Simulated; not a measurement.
Theory: DFT PBE, scalar-relativistic, plane waves, PAW. All cells share a 420 eV cutoff and Γ-centred k meshes spaced at most about 0.3 Å⁻¹ (about 0.25 or finer for metals, 2π included). No spin polarisation in the final relaxations.

Temperature and zero-point effects are left out.

Two forms of MgSi2N were relaxed alike.

A.

```yaml
crystal:
  lattice:
    - [4.66919, 0.00000, 0.00000]
    - [-2.33460, 4.04364, 0.00000]
    - [0.00000, 0.00000, 3.84588]
  atoms:
    - { symbol: Mg, position: [0.00000, 0.00000, 0.00000] }
    - { symbol: Si, position: [0.33333, 0.66667, 0.00000] }
    - { symbol: Si, position: [0.66667, 0.33333, 0.00000] }
    - { symbol: N, position: [0.00000, 0.00000, 0.50000] }
```

B.

```yaml
crystal:
  lattice:
    - [3.32204, 0.00000, 0.00000]
    - [0.00000, 3.32204, 0.00000]
    - [0.00000, 0.00000, 5.09591]
  atoms:
    - { symbol: Mg, position: [0.50000, 0.50000, 0.00000] }
    - { symbol: Si, position: [0.00000, 0.50000, 0.50000] }
    - { symbol: Si, position: [0.50000, 0.00000, 0.50000] }
    - { symbol: N, position: [0.00000, 0.00000, 0.00000] }
```

Problem. Which form is favoured at zero pressure, and by what margin per atom?

Solution. B is lower, by 0.59 eV/atom. A has space group P6/mmm (No. 191), 18.2 Å³/atom and no gap on its mesh; B has space group P4/mmm (No. 123), 14.1 Å³/atom and no gap. Counting Mg or Si atoms around N (for each partner element, those within 1.25 times its shortest distance or 1.15 times the sum of covalent radii, where it is the nearest in units of that sum or under 1.3), A has N 2 and B has N 4. B holds Si–Si nets (shortest 2.35 Å); in A the shortest Si–Si distance is 2.70 Å, near bonding range too. The denser one is the lower, and pressure would at first widen the difference. Even the lower one lies +0.58 eV/atom against the reference forms of the elements (uncorrected), so neither is stable at this level. In A, Mg has 2 N at 1.92 Å and 6 Si at 2.70 Å; Si is surrounded by 3 Mg at 2.70 Å and 3 Si at 2.70 Å; N is surrounded by 2 Mg at 1.92 Å. In B, around Mg lie 4 N at 2.35 Å; Si is surrounded by 4 Si at 2.35 Å; around N lie 4 Mg at 2.35 Å. Both come from invented guesses. A third cell relaxed alike, in C2/m, lies 292 meV/atom below the lower of the two.

In P6/mmm, P4/mmm an odd number of electrons in the primitive cell allows no gap without spin; a larger cell or a magnetic state could open one. A magnetic state wasn't ruled out in cells without spin, among them P6/mmm. Cells relaxed within their symmetry can be saddle points.

Run times: 3 of the runs behind this (PBE cell relaxation; inputs of 4 atoms) took 60 s to 2.9 min of wall time each, on one thread of AMD EPYC (Zen 3). Launch command: `dft run input.yaml --threads 1 --pin off --max-ram 2560MiB --backend cpu --events-out ev --progress --plain --runs-dir out`. The hosts were shared, and the program was a development build.
